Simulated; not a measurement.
CsH: one input, then a changed one

The structure comes from a relaxation in the same program, started in the zincblende type. Whether it is a known phase or the ground state wasn't checked. The listed cell was then made from it by scaling, straining or moving an atom.

First run: DFT, PBE, PAW with the program's default frozen-core files, scalar-relativistic.

Command: `dft run input.yaml --threads 1 --pin off --max-ram 2048MiB --backend cpu --events-out ev --progress --plain --runs-dir out` The run took 6.2 s on 1 thread of Intel(R) Xeon(R) Platinum 8259CL CPU @ 2.50GHz (Skylake/Cascade Lake), with other jobs on the host, peak memory 0.54 GiB.

```yaml
crystal:
  lattice:
    - [0.0, 3.4289443887, 3.4289443887]
    - [3.4289443887, 0.0, 3.4289443887]
    - [3.4289443887, 3.4289443887, 0.0]
  atoms:
    - { symbol: Cs, position: [0.0, 0.0, 0.0] }
    - { symbol: H, position: [0.25, 0.25, 0.25] }
kpoints:
  mp_grid: { grid: [11, 11, 11] }
scf:
  occupations: { method: fermi_dirac, width: 0.05 }
hamiltonian:
  xc: pbe
  pseudopotentials: { kind: paw }
output:
  forces: true
  stress: true
  eigenvalues: true
  efg: { contact_densities: true }
```

Result: converged; pressure 0.44 GPa; gap on the k mesh 2.85 eV (the mesh can miss the band edges); 6 SCF iterations.

No spin–orbit coupling, which matters for the heavy atoms here.

A second input differs as follows:

```diff
@@ -11,4 +11,5 @@
 scf:
   occupations: { method: fermi_dirac, width: 0.05 }
+  max_iter: 75
 hamiltonian:
   xc: pbe
@@ -19,3 +20,5 @@
   eigenvalues: true
   efg: { contact_densities: true }
+basis:
+  ecutwfc: "40 Ry/bohr"
```

**Question.** What is wrong with it, and what does the program do?

**Answer.** The fault is a cutoff in the wrong unit. The run refused before any iteration. The log ends:
```
Error: YAML parse error: error: line 23 column 12: unknown unit factor `Ry/bohr`
  --> <input>:23:12
   |
21 |   efg: { contact_densities: true }
22 | basis:
23 |   ecutwfc: "40 Ry/bohr"
   |            ^ unknown unit factor `Ry/bohr`
```
